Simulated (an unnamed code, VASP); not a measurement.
# Cross-check of Ti (Ti(0001) monolayer) between VASP and the unnamed code, part 2 of 2

One calculation is typed for both programs; each brings its own data sets. How far apart do they land? The cell is taken from a series of runs on this material, whose earlier steps may have relaxed, scaled, displaced or heated it; both programs get it as it stands.

VASP 6.6.1 and the unnamed code.

So far: The structure; the unnamed code: single point, PBE, pair 1; VASP: single point, PBE, pair 1; Comparison; VASP: single point, PBE, pair 2.

**6. The unnamed code: single point, PBE, pair 2**

Level of this step: the unnamed code beside VASP: Kohn-Sham DFT, plane waves, PBE (unnamed code).

The same cell, functional, mesh and smearing now go to the unnamed code, which takes its cutoff from its data sets.

The cell is taken from a series of runs on this material, whose earlier steps may have relaxed, scaled, displaced or heated it; both programs get it as it stands.

Contents of input.yaml:

```yaml
crystal:
  lattice:
    - [2.95, 0.0, 0.0]
    - [1.475, 2.5547749412, 0.0]
    - [0.0, 0.0, 20.3423]
  atoms:
    - { symbol: Ti, position: [0.6666666667, 0.6666666667, 0.4424278474] }
    - { symbol: Ti, position: [0.0, 0.0, 0.5575721526] }
kpoints:
  mp_grid: { grid: [16, 16, 1] }
hamiltonian:
  xc: pbe
scf:
  occupations: { method: fermi_dirac, width: 0.1 }
  convergence: { dr2_threshold: 1.0e-09 }
efield:
  axis: 3
  dipole_correction: true
  ramp_position: 0.97
  ramp_width: 0.06
output:
  write_potential: true
  write_density: true
  volumetric_format: npy
```

The run is started by

```
$ dft run input.yaml --threads 2 --pin off --max-ram 3072MiB --backend cpu --events-out ev --progress --plain --runs-dir out
```

Numbers of over 12 decimals in the logs are rounded to 6 here.

The program printed:

```text
[...]
Crystal: 2 atoms, lattice volume = 153.311 Å³
Basis set: ecut = 420 eV, 2959 PW (Γ)
Bands: 16, of which v1, the nominal top of the filled ones, is band 12 counted from 1 (11 counted from 0)
Symmetry: 6 space group operations
k-points: 30 of 256 (time reversal used)
[...]
k-point 0: bands = [... 8 lower, -5.2999, -3.4313, -0.3919, 0.0271, 0.3251, 0.5500, 0.5500, 0.6965]
  k-point 1: bands = [... 8 lower, -5.1934, -3.3275, -0.3935, 0.0324, 0.2489, 0.5012, 0.6185, 0.6629]
  k-point 2: bands = [... 8 lower, -4.8833, -3.0287, -0.4257, -0.1029, 0.1493, 0.4392, 0.6057, 0.8100]
  k-point 29: bands = [... 8 lower, -1.5516, -1.0498, -0.9621, -0.2172, -0.0549, 0.0681, 0.0932, 1.7994]
[key lines of the parts left out:]
SCF converged after 10 iterations
Free energy (F): -4997.494366 eV
Fermi energy:    -0.197324 eV
Dipole field:    D = -0.000002 V/Å  (p = -0.000002 e·Å, saw-weighted, corrected)
Work function:   Φ+ = 4.4136 eV   Φ− = 4.4135 eV
```

It took 11 s on 2 threads of Arm Neoverse N1, shared host.

**7. Differences**

Both answers:

```csv
quantity,unnamed code,VASP,difference
"work function, lower of the two faces (eV)",4.41,4.41,0.00
"work function, higher of the two faces (eV)",4.41,4.41,0.00
```

Where the cell holds vacuum, a pressure given here is an average over it and none of the material.

**8. VASP: single point, PBE, pair 3**

A single point takes one fixed geometry, so differences don't come from the geometry; what else differs is listed under the comparison. This pair takes another cell of the material, with 3 atoms against 2 for the pair before.

Contents of INCAR:

```
SYSTEM = Ti
PREC = Accurate
ENCUT = 400
EDIFF = 1E-06
NELM = 120
ISMEAR = -1
SIGMA = 0.1
LREAL = .FALSE.
ALGO = Normal
GGA = PE
NBANDS = 24
LASPH = .TRUE.
LORBIT = 11
LWAVE = .FALSE.
LCHARG = .FALSE.
ISIF = 2
LDIPOL = .TRUE.
IDIPOL = 3
DIPOL = 0.5 0.5 0.5
LVHAR = .TRUE.
GGA_COMPAT = .FALSE.
NELMDL = -8
KPAR = 2
```

Contents of POSCAR:

```
Ti
1.0
    2.9500000000      0.0000000000      0.0000000000
    1.4750000000      2.5547749412      0.0000000000
    0.0000000000      0.0000000000     22.6846000000
Ti
3
Direct
    0.0000000000      0.0000000000      0.3967449283
    0.6666666667      0.6666666667      0.5000000000
    0.0000000000      0.0000000000      0.6032550717
```

Contents of KPOINTS:

```
Automatic mesh
0
Gamma
16 16 1
0 0 0
```

PAW data sets: Ti_sv (PBE family, release 64).

The run is started by

```
$ mpirun -np 2 vasp_std
```

The program printed:

```text
[banner, memory and clock lines left out]
running    2 mpi-ranks, on    1 nodes
[...]
LDA part: xc-table for (Slater+PW92), standard interpolation
 POSCAR, INCAR and KPOINTS ok, starting setup
[...]
entering main loop
       N       E                     dE             d eps       ncg     rms          rms(c)
DAV:   1     0.324455810253E+03    0.32446E+03   -0.18485E+04  1824   0.122E+03
DAV:   2     0.220564904964E+02   -0.30240E+03   -0.29795E+03  1624   0.402E+02
DAV:   3    -0.190597746384E+02   -0.41116E+02   -0.40433E+02  2840   0.122E+02
DAV:   4    -0.255333557985E+02   -0.64736E+01   -0.64444E+01  2200   0.393E+01
[...]
DAV:  25    -0.216543105246E+02   -0.14782E-05   -0.18471E-07  1064   0.232E-03    0.791E-04
DAV:  26    -0.216543121405E+02   -0.16160E-05   -0.11599E-07  1016   0.237E-03    0.329E-04
DAV:  27    -0.216543127324E+02   -0.59188E-06   -0.67483E-08   992   0.139E-03
   1 F= -.21654313E+02 E0= -.21542646E+02  d E =-.223334E+00
```

Hardware: 2 MPI ranks of Intel Xeon Platinum 8488C (Sapphire Rapids), shared host.

OUTCAR, selected parts (step 8):

```text
  Total       -2.4601642     -2.4601642     -2.3407294      0.0000000      0.0000000      0.0000000
  in kB      -23.0551997    -23.0551997    -21.9359273      0.0000000      0.0000000      0.0000000
  external PRESSURE =     -22.6821089 kB  Pullay stress =       0.0000000 kB

 POSITION                                       TOTAL-FORCE (eV/Angst)
 -----------------------------------------------------------------------------------
      0.00000      0.00000      9.00000         0.000000      0.000000      0.442329
      2.95000      1.70318     11.34230        -0.000000     -0.000000     -0.000000
      0.00000      0.00000     13.68460        -0.000000      0.000000     -0.442329
 -----------------------------------------------------------------------------------
    total drift:                               -0.000001     -0.000000     -0.000000

  FREE ENERGIE OF THE ION-ELECTRON SYSTEM (eV)
  ---------------------------------------------------
  free  energy   TOTEN  =       -21.6543127324 eV

  energy  without entropy=      -21.4309785665  energy(sigma->0) =      -21.54264565

[... 3 further parts left out ...]
[key lines of the parts left out:]
E-fermi :  -0.3500
```

**9. The unnamed code: single point, PBE, pair 3**

The same cell, functional, mesh and smearing now go to the unnamed code, which takes its cutoff from its data sets.

The cell is taken from a series of runs on this material, whose earlier steps may have relaxed, scaled, displaced or heated it; both programs get it as it stands.

input.yaml, the sections that differ from step 6:

```yaml
crystal:
  lattice:
    - [2.95, 0.0, 0.0]
    - [1.475, 2.5547749412, 0.0]
    - [0.0, 0.0, 22.6846]
  atoms:
    - { symbol: Ti, position: [0.0, 0.0, 0.3967449283] }
    - { symbol: Ti, position: [0.6666666667, 0.6666666667, 0.5] }
    - { symbol: Ti, position: [0.0, 0.0, 0.6032550717] }
# kpoints, hamiltonian, scf, efield, output: as in step 6
```

The run is started by

```
$ dft run input.yaml --threads 2 --pin off --max-ram 3072MiB --backend cpu --events-out ev --progress --plain --runs-dir out
```

The program printed:

```text
[...]
Crystal: 3 atoms, lattice volume = 170.964 Å³
Basis set: ecut = 420 eV, 3279 PW (Γ)
Bands: 22, of which v1, the nominal top of the filled ones, is band 18 counted from 1 (17 counted from 0)
Symmetry: 6 space group operations
k-points: 30 of 256 (time reversal used)
[...]
k-point 0: bands = [... 14 lower, -1.6953, 1.1093, 1.1511, 1.7305, 1.8636, 1.9679, 1.9679, 1.9798, ... 4 higher]
  k-point 1: bands = [... 14 lower, -1.5976, 1.0843, 1.1731, 1.5874, 1.7832, 1.9321, 1.9810, 2.0274, ... 4 higher]
  k-point 2: bands = [... 14 lower, -1.3194, 0.9873, 1.1640, 1.3395, 1.5644, 1.7982, 2.0298, 2.1879, ... 4 higher]
  k-point 29: bands = [... 14 lower, 0.0611, 0.3836, 0.7619, 0.9635, 1.3131, 1.3296, 1.4536, 1.5768, ... 4 higher]
[key lines of the parts left out:]
SCF converged after 10 iterations
Free energy (F): -7497.161505 eV
Fermi energy:    1.185472 eV
Dipole field:    D = -0.000000 V/Å  (p = -0.000000 e·Å, saw-weighted, corrected)
Work function:   Φ+ = 4.3815 eV   Φ− = 4.3815 eV
```

Run time: 19 s. Hardware: 2 threads of Arm Neoverse N1, shared host.

**10. Side by side**

The two programs side by side:

```csv
quantity,unnamed code,VASP,difference
"work function, lower of the two faces (eV)",4.38,4.38,0.00
"work function, higher of the two faces (eV)",4.38,4.38,0.00
```

Where the cell holds vacuum, a pressure given here is an average over it and none of the material.

**11. Summary of results**

```
difference in work function, lower of the two faces (single point, PBE, pair 1)  : -0.0013 eV
difference in work function, higher of the two faces (single point, PBE, pair 2) : 0.0019 eV
difference in work function, lower of the two faces (single point, PBE, pair 3)  : 5.2e-4 eV
```

The difference in work function, lower of the two faces is -0.0013 eV (single point, PBE, pair 1). 5 further pairs of this series are not shown here. How closely two codes agree says nothing of how well the functional describes the real material.

[Lines on the potential files, build, host, timing and source positions are cut from VASP's logs without a mark.]

[Logs are printed without paths, hosts, clocks, repeated set-up lines and the standing remarks that a program may print on its own settings, such as how far it seeks lower states.]

[Hosts, paths, dates, database ids (printed as entryN), source tags and the programs' standing remarks are cut or masked in the printed files.]

[VASP runs that did not converge can be left out without a line of their own.]
